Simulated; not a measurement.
An input:

```yaml
crystal:
  lattice:
    - [2.3228208801, 0.0, 0.0]
    - [-1.1614104401, 2.0116218906, 0.0]
    - [0.0, 0.0, 7.4742544609]
  atoms:
    - { symbol: Fe, position: [0.0, 0.0, 1.0] }
    - { symbol: Fe, position: [0.0, 0.0, 0.5] }
    - { symbol: Fe, position: [0.3333333333, 0.6666666667, 0.25] }
    - { symbol: Fe, position: [0.6666666667, 0.3333333333, 0.75] }
hamiltonian:
  xc: r2scan
  pseudopotentials:
    kind: paw
    paw:
      Fe: "pseudopotentials/Fe.paw"
basis:
  ecutwfc: 500
  fft_grid_basis: typed
kpoints:
  mp_grid: { grid: [17, 17, 5], shift: [0, 0, 0] }
magnetization:
  spin_polarized: false
scf:
  occupations: { method: fermi_dirac, width: 0.1 }
  lower_state_search: "off"
output:
  stress: true
```

Terminal output

```
Engine: dft, x86_64-unknown-linux-gnu
Pseudopotentials: kind: paw
Pseudopotential: Fe, paw, valence charge 16, recommended cutoff 500 eV (meta_gga) 
Functional definition: r2SCAN
  parameter k0 = 0.174
  parameter k1 = 0.065
  parameter a1 = 4.9479
  exchange = r2scan_x(k0 = k0, k1 = k1, a1 = a1)
  correlation = r2scan_c
Crystal: 4 atoms, lattice volume = 34.924 Å³
Basis set: ecut = 500 eV, 909 PW (Γ), exchange–correlation on 72×72×240 points (64 copies of the dense FFT grid, shifted against one another)
Bands: 39, of which v1, the nominal top of the filled ones, is band 32 counted from 1 (31 counted from 0)
Symmetry: 24 space group operations
Space group: P63/mmc (ITA 194), of the structure as read, at distance tolerance 3.3e-5 Å
k-points: 99 of 1445
Non-local potential: Fe, projectors of the file, l = 0: 3, l = 1: 2, l = 2: 3, l = 3: 1
PAW form: soft (Blöchl's): semilocal exchange-correlation on the pseudo side does not see the compensation charge
PAW frozen core: Fe, regenerated for the run's functional (the file was generated under x = pbe(κ = 0.804, μ = 0.2195149727645171), c = pbe(β = 0.06672455060314922))
PAW one-centre angular grid: Fe, 590 points (default); XC on 160 Gauss nodes
Initial density: superposition of atomic densities (neutral atoms: chi_scale 0, normalization atom), corrected by the library's trained network
Initial wavefunctions: pseudopotential atomic-orbital guess
Functional: x = r2scan, c = r2scan; τ floored in thin density (d = 2e-4 eV/Å³)
SCF iter   1: F=-17939.823193 eV  HF=-17939.816092 eV  |F-HF|=7.10e-3  |Δ(HF+E_count)|=         —  Δρ=2.82e-2  dr2=2.59e-1  dr2_τ=3.49e-1  ethr=1.77e-3  ⟨swp⟩=5.5  Hψ=12977  notcnv=0
SCF iter   2: F=-17937.729304 eV  HF=-17940.180661 eV  |F-HF|=2.45e0  |Δ(HF+E_count)|=   3.65e-1  Δρ=8.28e-2  dr2=2.51e0  dr2_τ=2.78e-2  ethr=4.04e-4  ⟨swp⟩=2.9  Hψ=8104  notcnv=0  recentre
SCF iter   3: F=-17939.633834 eV  HF=-17940.098651 eV  |F-HF|=4.65e-1  |Δ(HF+E_count)|=   8.20e-2  Δρ=3.46e-2  dr2=4.82e-1  dr2_τ=5.33e-3  ethr=4.04e-4  ⟨swp⟩=2.9  Hψ=6689  notcnv=0
SCF iter   4: F=-17940.076562 eV  HF=-17940.078534 eV  |F-HF|=1.97e-3  |Δ(HF+E_count)|=   2.01e-2  Δρ=6.19e-3  dr2=4.45e-3  dr2_τ=4.12e-4  ethr=4.04e-4  ⟨swp⟩=2.0  Hψ=5195  notcnv=0
SCF iter   5: F=-17940.078516 eV  HF=-17940.079231 eV  |F-HF|=7.16e-4  |Δ(HF+E_count)|=   6.98e-4  Δρ=2.89e-3  dr2=1.49e-3  dr2_τ=5.15e-5  ethr=6.95e-6  ⟨swp⟩=2.0  Hψ=6336  notcnv=0
SCF iter   6: F=-17940.078640 eV  HF=-17940.079575 eV  |F-HF|=9.35e-4  |Δ(HF+E_count)|=   3.43e-4  Δρ=1.73e-3  dr2=1.14e-3  dr2_τ=1.29e-5  ethr=2.33e-6  ⟨swp⟩=2.6  Hψ=5802  notcnv=0
SCF iter   7: F=-17940.079529 eV  HF=-17940.079581 eV  |F-HF|=5.25e-5  |Δ(HF+E_count)|=   6.62e-6  Δρ=4.03e-4  dr2=5.79e-5  dr2_τ=8.85e-7  ethr=1.77e-6  ⟨swp⟩=1.1  Hψ=4265  notcnv=0
SCF iter   8: F=-17940.079574 eV  HF=-17940.079578 eV  |F-HF|=4.29e-6  |Δ(HF+E_count)|=   3.16e-6  Δρ=1.58e-4  dr2=5.44e-6  dr2_τ=4.94e-8  ethr=9.05e-8  ⟨swp⟩=1.1  Hψ=3868  notcnv=0
SCF iter   9: F=-17940.079574 eV  HF=-17940.079577 eV  |F-HF|=3.14e-6  |Δ(HF+E_count)|=   6.01e-7  Δρ=9.08e-5  dr2=3.36e-6  dr2_τ=3.82e-8  ethr=8.51e-9  ⟨swp⟩=2.1  Hψ=5267  notcnv=0
SCF iter  10: F=-17940.079577 eV  HF=-17940.079577 eV  |F-HF|=1.44e-9  |Δ(HF+E_count)|=   1.46e-7  Δρ=4.02e-6  dr2=2.55e-9  dr2_τ=1.97e-10  ethr=1.56e-10  ⟨swp⟩=4.1  Hψ=16469  notcnv=0
SCF 1 converged in 10 iterations: F = -17940.079577 eV  dr2 = 2.55e-9
SCF converged after 10 iterations
Free energy (F): -17940.079577 eV
Harris-Foulkes:  -17940.079577 eV  (|F-HF|=1.44e-9)
Internal energy: -17939.904261 eV  (E = F + TS)
E sigma→0 (E₀):  -17939.991919 eV
Entropy (-TS):   -0.175316 eV (-43.829 meV/atom)
Fermi energy:    25.086366 eV
--- Per-component energies (eV) ---
  E_band       = -547.467903
  E_kinetic    = 1447.994962
  E_local      = -6929.186539  (includes V_loc(G=0)·N_el)
  E_nonlocal   = 859.417590
  E_hartree    = 2991.950165
  E_xc         = -467.599357
  E_vxc        = -695.444113  (∫ρ·V_xc dr)
  E_paw        = -5500.665391  (= ΣΔE_a)
  E_vpaw       = -1264.638951  (= ΣTr[D̂ρ^β])
  E_aug_tail   = 0.001018  (compensation charges beyond the density's cutoff)
  E_vtau       = 50.492354  (kinetic-family band-sum trace: ∫τ·v_τ [+ j·A + Jᵃ·Aᵃ] dr)
  E_ewald      = -10340.658809
  E_core_change = -1.157900  (= ΣΔE_core)
  E_smearing   = -0.175316  (= −TS)
  E_closure    = 0.000000  (closes the sum)
  Σ components = -17940.079577   (vs F -17940.079577, Δ=0.00e0)
--- Stress (GPa, compression-positive) ---
       53.885322       0.000000       0.000000
        0.000000      53.885322       0.000000
        0.000000       0.000000      54.755243
  P = ⅓ Tr σ = 54.1753 GPa (541.753 kbar)
```

Launched by

```sh
dft run input.yaml --threads 1 --pin off --max-ram 3584MiB --backend cpu --events-out ev --progress --plain --runs-dir out
```

On 1 thread of Intel(R) Xeon(R) Platinum 8259CL CPU @ 2.50GHz (Skylake/Cascade Lake) (shared host) this took about 22 s of wall time and 22 s of CPU time.
